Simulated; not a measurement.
## Structure search: one Yb₂TiZnC₂ candidate

The calculation used an electronic-structure code, DFT PBE, scalar-relativistic, plane waves, PAW. Cutoff 420 eV, Gaussian smearing, Γ-centred meshes. Cell and atoms relax first on a coarse mesh, the cell is then made exact in the group found at 0.06 to 0.08 Å, and last on a converged mesh; the steps can't lower the symmetry of their start. No spin polarisation.

Recipe of this trial structure of Yb₂TiZnC₂: random cell by space group and Wyckoff sites (C2/m, No. 12). Its size is a rough estimate.

```cif
data_structure
_symmetry_space_group_name_H-M 'P 1'
_symmetry_Int_Tables_number 1
_cell_length_a 5.4738
_cell_length_b 5.4738
_cell_length_c 3.6932
_cell_angle_alpha 90.108
_cell_angle_beta 90.108
_cell_angle_gamma 95.957
_cell_volume 110.06
loop_
_atom_site_label
_atom_site_type_symbol
_atom_site_fract_x
_atom_site_fract_y
_atom_site_fract_z
_atom_site_occupancy
Yb1 Yb 0.00000 0.50000 0.50000 1
Yb2 Yb 0.50000 0.00000 0.50000 1
Ti1 Ti 0.00000 0.00000 0.00000 1
Zn1 Zn 0.50000 0.50000 0.00000 1
C1 C 0.00000 0.00000 0.50000 1
C2 C 0.50000 0.50000 0.50000 1
```

Formation energies are uncorrected and refer to the elements' standard structures at the same level.

Problem. Where does the relaxation end?

Solution. The symmetry goes from C2/m (No. 12) to P4/mmm (No. 123). The volume per atom shrinks by 9.4 %, from 18.3 to 16.6 Å³. The shortest distance goes from 1.85 Å (Ti–C and Zn–C) to 2.05 Å (Ti–C and Zn–C). Conventional cell: a = 4.935 Å, c = 4.095 Å. Around Yb lie 4 C at 2.47 Å, 4 Ti at 3.21 Å, 4 Zn at 3.21 Å, 4 Yb at 3.49 Å and 2 Yb at 4.10 Å; Ti has 2 C at 2.05 Å and 8 Yb at 3.21 Å; Zn is surrounded by 2 C at 2.05 Å and 8 Yb at 3.21 Å; around C on its first site lie 2 Ti at 2.05 Å and 4 Yb at 2.47 Å; around C on its second site lie 2 Zn at 2.05 Å and 4 Yb at 2.47 Å.

```xyz
6
Lattice="4.9353 0.0000 0.0000 0.0000 4.9353 0.0000 0.0000 0.0000 4.0955" Properties=species:S:1:pos:R:3 pbc="T T T"
Yb    0.0000    2.4677    2.0477
Yb    2.4677    0.0000    2.0477
Ti    0.0000    0.0000    0.0000
Zn    2.4677    2.4677    0.0000
C     0.0000    0.0000    2.0477
C     2.4677    2.4677    2.0477
```

Problem. Give its energy and gap.

Solution. The energy over the elements is +0.11 eV/atom and the gap on the 6×6×8 mesh of the 6-atom cell is 0 eV (a metal).

A positive value: parting into the elements would lower its energy.

The last run used Gaussian smearing of 0.10 eV. The reference form of C is held partly by dispersion forces, which this level lacks. The 4f shell of Yb is treated without a Hubbard U. Trial moments died out on the coarse mesh, so the last step has no spin; another magnetic start might hold. A structure relaxed within its symmetry needn't be a true minimum. Another cell of the same search, in P-3m1, lies 262 meV/atom lower, so this cell isn't the stable form at this level.

Wall time of the runs with 6 atoms in the input, where recorded: PBE single point, 2 min; PBE cell relaxation (3 runs), 99 s to 4.1 min each. They ran on one thread of Arm Neoverse N1. Launch command: `dft run input.yaml --threads 1 --pin off --max-ram 2560MiB --backend cpu --events-out ev --progress --plain --runs-dir out`. This isn't a like-for-like benchmark. The hosts were shared, so the times are rough. The program was a development build.
